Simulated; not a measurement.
Computed with DFT PBE, scalar-relativistic, plane waves, PAW, and for the lanthanide a 4f-in-core norm-conserving potential. Settings: cutoff 660 eV, Γ-centred meshes spaced at most about 0.3 Å⁻¹, and about 0.25 Å⁻¹ or finer for metals (2π included), Gaussian smearing. No spin polarisation.

These are static total energies at zero pressure.

Compare these two cells of PrBi3H, each relaxed at this level.

1. Space group Pm-3m (No. 221), cubic, a = 5.042 Å. Pr is surrounded by 12 Bi at 3.57 Å; Bi is surrounded by 2 H at 2.52 Å, 4 Pr at 3.57 Å and 8 Bi at 3.57 Å; H has 6 Bi at 2.52 Å.

2. Space group Pm-3m (No. 221), cubic, a = 6.108 Å. Around Pr lie 6 Bi at 3.05 Å; Bi is surrounded by 2 Pr at 3.05 Å, 4 H at 4.32 Å and 8 Bi at 4.32 Å; H is surrounded by 12 Bi at 4.32 Å (long against covalent radii, as for large ions).

Task: Which placement of the atoms is lower in energy, and by how much?

Result: Cell 1 is lower, by 1.02 eV/atom. The two share one framework of sites and differ in which element sits where. Cell 1 has the antiperovskite type, space group Pm-3m (No. 221), 25.6 Å³/atom and no gap on its mesh; cell 2 has the antiperovskite type, space group Pm-3m (No. 221), 45.6 Å³/atom and no gap. The shortest distance is 2.52 Å (Bi–H) in cell 1 and 3.05 Å (Pr–Bi) in cell 2. The denser one is the lower, and pressure would at first widen the difference. Both come from invented guesses.

Spin–orbit coupling, which can matter for Bi, is left out. H stands nearly free of neighbours here, and without spin polarisation the energy of such atoms comes out too high. With hydrogen, zero-point motion can shift such differences by 10 meV/atom or more.

The lanthanide is trivalent by construction, without f bands, f moments or other valences.
